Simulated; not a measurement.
## TiO: relaxation

Input:

```yaml
crystal:
  lattice:
    - [0.0, 2.25429865, 2.25429865]
    - [2.25429865, 0.0, 2.25429865]
    - [2.25429865, 2.25429865, 0.0]
  atoms:
    - { symbol: Ti, position: [0.0, 0.0, 0.0], spin: 2.0 }
    - { symbol: O, position: [0.5, 0.5, 0.5] }
  symmetry: { detect: false, time_reversal: true }
kpoints:
  mp_grid: { grid: [9, 9, 9], shift: [0, 0, 0] }
magnetization:
  spin_polarized: true
scf:
  occupations: { method: fermi_dirac }
  lower_state_search: "off"
hamiltonian:
  pseudopotentials: { kind: paw }
  xc: pbe
  hubbard:
    projectors: all-electron-ortho-atomic
    sites: [{ species: Ti, l: d, u_eff: 6.91 }]
basis:
  ecutwfc: 420
  fft_grid_basis: typed
relax:
  max_steps: 60
  cell: { p_target: 0.0 }
output:
  forces: true
  stress: true
  eigenvalues: true
  bader: true
  populations: true
  elf: true
  write_potential: true
  volumetric_format: npy
  dos:
    e_range: [-12, 8]
    de: 0.05
    projected: { site_lists: { O: [O], Ti: [Ti] } }
  write_density: true
checkpoint:
  read: saved_state
```

Launch command:

```bash
dft run input.yaml --threads 2 --pin off --max-ram 4096MiB --backend cpu --events-out ev --progress --plain --runs-dir out
```

Origin of the cell: a known structure type with other elements, at an estimated volume, so it need not be a known compound.

The smearing width isn't typed, so it takes its default of 0.1 eV.

The saved state is a converged single point of the same cell, with its larger moments on Ti1 up.

The program first moved the atoms by about 0.01 Å at random, to leave a saddle point that the symmetry would hold.

Excerpt of the output:

```
SCF iter   1: F=—  HF=-3065.555298 eV  Δρ=7.80e-3  dr2=1.09e-3  dr2_m=3.00e-3  M=2.000 μB ∫|m|=2.014 μB
SCF iter   2: F=—  HF=-3065.585029 eV  Δρ=5.48e-3  dr2=5.38e-4  dr2_m=1.48e-3  M=2.000 μB ∫|m|=2.014 μB
SCF iter   3: F=—  HF=-3065.606162 eV  Δρ=2.05e-3  dr2=2.46e-5  dr2_m=6.09e-4  M=2.000 μB ∫|m|=2.014 μB
SCF iter   4: F=—  HF=-3065.617590 eV  Δρ=1.47e-4  dr2=5.69e-6  dr2_m=8.50e-7  M=2.000 μB ∫|m|=2.014 μB
SCF iter   5: F=—  HF=-3065.617601 eV  Δρ=7.03e-5  dr2=8.86e-7  dr2_m=4.05e-7  M=2.000 μB ∫|m|=2.014 μB
SCF iter   6: F=-3065.617610 eV  HF=-3065.617610 eV  Δρ=1.58e-5  dr2=9.69e-8  dr2_m=5.43e-9  M=2.000 μB ∫|m|=2.014 μB
relax step   1: F+E_penalty+E_count = -3065.616149 eV  Δ(F+E_penalty+E_count) = +0.000e0 eV  max|allowed force component| = 1.391e-1 eV/Å  Δτ_max = 0.0000 Å  P = +12.926 GPa  Ω = 22.912 Å³  ( […]
relax step   2: F+E_penalty+E_count = -3065.684219 eV  Δ(F+E_penalty+E_count) = -6.807e-2 eV  max|allowed force component| = 7.463e-2 eV/Å  Δτ_max = 0.0031 Å  P = +2.186 GPa  Ω = 24.523 Å³  e […]
relax step   3: F+E_penalty+E_count = -3065.686024 eV  Δ(F+E_penalty+E_count) = -1.805e-3 eV  max|allowed force component| = 3.915e-2 eV/Å  Δτ_max = 0.0030 Å  P = +0.210 GPa  Ω = 24.881 Å³  e […]
relax step   4: F+E_penalty+E_count = -3065.686000 eV  Δ(F+E_penalty+E_count) = +2.367e-5 eV  max|allowed force component| = 1.880e-2 eV/Å  Δτ_max = 0.0019 Å  P = -0.056 GPa  Ω = 24.931 Å³  e […]
relax step   5: F+E_penalty+E_count = -3065.686080 eV  Δ(F+E_penalty+E_count) = -7.988e-5 eV  max|allowed force component| = 8.583e-4 eV/Å  Δτ_max = 0.0018 Å  P = +0.000 GPa  Ω = 24.920 Å³  e […]
relax step   6: F+E_penalty+E_count = -3065.697072 eV  Δ(F+E_penalty+E_count) = -1.099e-2 eV  max|allowed force component| = 8.050e-4 eV/Å  Δτ_max = 0.0000 Å  P = +0.658 GPa  Ω = 24.920 Å³  stress off target by 6.70e-1 GPa […]
relax step   7: F+E_penalty+E_count = -3065.696912 eV  Δ(F+E_penalty+E_count) = +1.597e-4 eV  max|allowed force component| = 5.040e-4 eV/Å  Δτ_max = 0.0001 Å  P = +0.034 GPa  Ω = 25.047 Å³  e […]
relax step   8: F+E_penalty+E_count = -3065.696891 eV  Δ(F+E_penalty+E_count) = +2.140e-5 eV  max|allowed force component| = 3.291e-5 eV/Å  Δτ_max = 0.0001 Å  P = +0.003 GPa  Ω = 25.054 Å³  e […]
relax step   9: F+E_penalty+E_count = -3065.697358 eV  Δ(F+E_penalty+E_count) = -4.673e-4 eV  max|allowed force component| = 3.699e-5 eV/Å  Δτ_max = 0.0000 Å  P = +0.013 GPa  Ω = 25.054 Å³  stress off target by 1.67e-2 GPa […]
WARN: the relaxation ended near the 48 symmetry operations of its rattled start. A stable structure does so, and so can a saddle point along a move or strain that wasn't checked. `relax.rando […]
SCF 10 converged in 5 iterations: F = -3065.697358 eV  dr2 = 3.70e-12
basis re-selected at this cell: Δ(F+E_penalty+E_count) = -4.673e-4 eV, ΔP = +0.010 GPa vs the last step (what re-selecting the basis moved, of the pressure what is left beyond the Pulay corre […]
SCF converged after 5 iterations
Magnetization: 2.0000 μB (10.0000 up, 8.0000 down)
Absolute magnetization: 2.0158 μB (∫|ρ↑−ρ↓|, with the PAW one-centre terms)
Spin contamination: 0.0033 ħ² per cell (⟨S²⟩ above its minimum at these occupations)
Per-site moments (μB) at R_I (Å): [(1.500067, 0.958014), (0.020165, 0.958014)]
Free energy (F): -3065.697358 eV
Harris-Foulkes:  -3065.697358 eV  (|F-HF|=1.27e-11)
Internal energy: -3065.697346 eV  (E = F + TS)
E sigma→0 (E₀):  -3065.697352 eV
Entropy (-TS):   -0.000012 eV (-0.006 meV/atom)
Fermi energy:    11.792304 eV
--- Per-component energies (eV) ---
  E_band       = -160.558073
  E_kinetic    = 446.960627
  E_local      = -1110.142021  (includes V_loc(G=0)·N_el)
  E_nonlocal   = 61.485838
  E_hartree    = 435.583881
  E_xc         = -170.735519
  E_vxc        = -215.290134  (∫ρ·V_xc dr)
  E_hubbard    = 1.658691  (on-site DFT+U / exact-exchange correction)
  E_vhub       = -5.262751  (the Hubbard potential's part of the band-sum identity)
  E_paw        = -1208.065427  (= ΣΔE_a)
  E_vpaw       = -209.480032  (= ΣTr[D̂ρ^β])
  E_aug_tail   = 0.002600  (compensation charges beyond the density's cutoff)
  E_ewald      = -1522.446016
  E_smearing   = -0.000012  (= −TS)
  Σ components = -3065.697358   (vs F -3065.697358, Δ=0.00e0)
--- Forces (eV/Å), atoms counted from 1 ---
  atom   1  Ti    -0.000022     0.000037    -0.000017
  atom   2  O      0.000022    -0.000037     0.000017
  max |Σ_I F_I| component: 2.02e-7 eV/Å
--- Stress (GPa, compression-positive) ---
        0.013185       0.003498      -0.003457
        0.003497       0.012819       0.003701
       -0.003456       0.003702       0.013179
  P = ⅓ Tr σ = 0.0131 GPa (0.131 kbar)
Occupation matrices written to <dir>
--- Relaxed structure (7 steps of the walk, 7 accepted, 2 SCFs on fresh bases) ---
  F+E_penalty+E_count = -3065.697358 eV   max|allowed force component| = 3.699e-5 eV/Å   (the final SCF, on the basis selected at the relaxed cell)
  cell:  # Å, volume = 25.0539 Å³
    - [-5.424e-7, 2.324339, 2.324336]
    - [2.320584, 0.003752, 2.320583]
    - [2.324340, 2.324343, -3.861e-6]
  atoms:
    - { symbol: Ti, position: [-0.000161, 0.000655, -4.000e-5] }
    - { symbol: O, position: [0.499841, 0.500651, 0.499962] }
--- Löwdin populations: 2 sites ---
  site symbol       q [e]    m [muB]
     0     Ti     10.8988     1.9799
     1      O      7.0073     0.0076
  spilling = 0.005217 (of n_electrons = 18.000000)
--- Bader charges: 2 sites ---
  site symbol  charge [e]  shift [e]    m [muB]
     0     Ti      1.5686     0.0009     1.8183
     1      O     -1.5686     0.0009     0.1817
  estimated error of the sums over rays = 3.5e-4 e
```

Before:

Space group Fm-3m (No. 225); the run's cell has a = 3.188 Å, b = 3.188 Å, c = 3.188 Å, α = 60.00°, β = 60.00°, γ = 60.00°. Shortest distances: O–Ti 2.25 Å, Ti–Ti 3.19 Å, O–O 3.19 Å.

The relaxed structure.

Space group Fm-3m (No. 225); the run's cell has a = 3.287 Å, b = 3.282 Å, c = 3.287 Å, α = 59.95°, β = 60.00°, γ = 59.95°. Shortest distances: O–Ti 2.32 Å, O–O 3.28 Å, Ti–Ti 3.28 Å.

| Property | Result |
| --- | --- |
| Free energy lowered by | 40.6 meV/atom |
| Volume change | 9.35 % |
| Final pressure | 0.01 GPa |
| Relaxation steps listed | 9 |
| Gap on the mesh | 1.55 eV |
| Site moments at the end (small spheres, which read low) | Ti1 +1.5 μB |
| Total moment | 2.00 μB |

Caveats: the displaced walk ended near the symmetry of the start; the magnetic state was chosen at the start cell and may not be the lowest after relaxing; the program displaced the start to leave a saddle point.

Time: 2.2 min on 2 threads of Intel(R) Xeon(R) Platinum 8375C CPU @ 2.90GHz (Ice Lake) (shared host), peak memory 0.69 GiB, from a saved density.
